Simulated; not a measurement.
Structure: B3SbP2, ordered on the zincblende lattice (Imm2) with 6 atoms a cell, at its r2SCAN minimum. It is orthorhombic, Imm2 (No. 44); a = 3.362 Å, b = 10.096 Å, c = 4.782 Å in the conventional setting, 13.53 Å³ an atom. Around P lie 4 B at 1.96–2.01 Å; around B lie 3 P at 1.97–2.01 Å and 1 Sb at 2.27 Å; around Sb lie 4 B at 2.20–2.27 Å; around B lie 2 P at 1.96 Å and 2 Sb at 2.20 Å.

```yaml
crystal:
  lattice:
    - [-1.68095, 5.04812, 2.39107]
    - [1.68095, -5.04812, 2.39107]
    - [1.68095, 5.04812, -2.39107]
  atoms:
    - { symbol: P, position: [0.32735, 0.99702, 0.33033] }
    - { symbol: B, position: [0.54407, 0.72712, 0.81695] }
    - { symbol: P, position: [0.66668, 0.99702, 0.66967] }
    - { symbol: B, position: [0.91016, 0.72712, 0.18305] }
    - { symbol: Sb, position: [0.00249, 0.00249, 0.00000] }
    - { symbol: B, position: [0.29925, 0.79925, 0.50000] }
```

The questions ask for values computed with an electronic-structure code on this geometry. The cell comes from a prototype generator: it can be a known phase or a hypothetical one. No magnetic order is allowed.

**Question.** Is there a gap with PBE, and of what kind?

**Answer.** PBE gives an indirect gap of 0.59 eV, from Γ to G₀–X (0.60 of the way from G₀); the least direct gap is 0.84 eV at G₀–X (0.90 of the way from G₀).

**Question.** Estimate the gap with r2SCAN on 10×10×10.

**Answer.** With r2SCAN the valence top lies at Γ and the conduction bottom at G₀–X (0.60 of the way from G₀), 0.72 eV higher; the smallest vertical gap, at G₀–X (0.90 of the way from G₀), is 0.99 eV. The gap differs by +0.13 eV from PBE's.

**Question.** What does HSE06 give for the gap (6×6×6 mesh)?

**Answer.** With HSE06 the valence top lies at Γ and the conduction bottom at G₀–X (0.60 of the way from G₀), 1.18 eV higher; the smallest vertical gap, at G₀–X (0.90 of the way from G₀), is 1.45 eV. The gap differs by +0.59 eV from PBE's.

**Question.** What do these levels agree on?

**Answer.** r2SCAN covers 22 % of the step from PBE to HSE06, while HSE06 needs about 9 times r2SCAN's rough cost (on a coarser mesh). All these functionals give a gap of the same kind, indirect.

Where an edge lies off the special points, it is a point of the mesh or the k point where a search put PBE's edge or least direct gap, reused for the other functionals, whose own edges may lie a little apart; PBE's own value is read along its path and can be a few hundredths of an eV high.

Time and hardware: 7 timed runs behind this (inputs of 6 atoms) took 15 s to 3.9 min of wall time each (median 60 s), on 4 threads of Arm Neoverse V1. For example: PBE band structure, 15 s; r2SCAN single point, 22 s; PBE relaxation, 36 s; r2SCAN relaxation, 60 s; HSE06 single point, 3.7 min. Launch command: `dft run input.yaml --threads 4 --pin off --max-ram 6451MiB --backend cpu --events-out ev --progress --plain --runs-dir out`. This isn't a like-for-like benchmark. The hosts were shared, so the times are rough. The program was a development build.
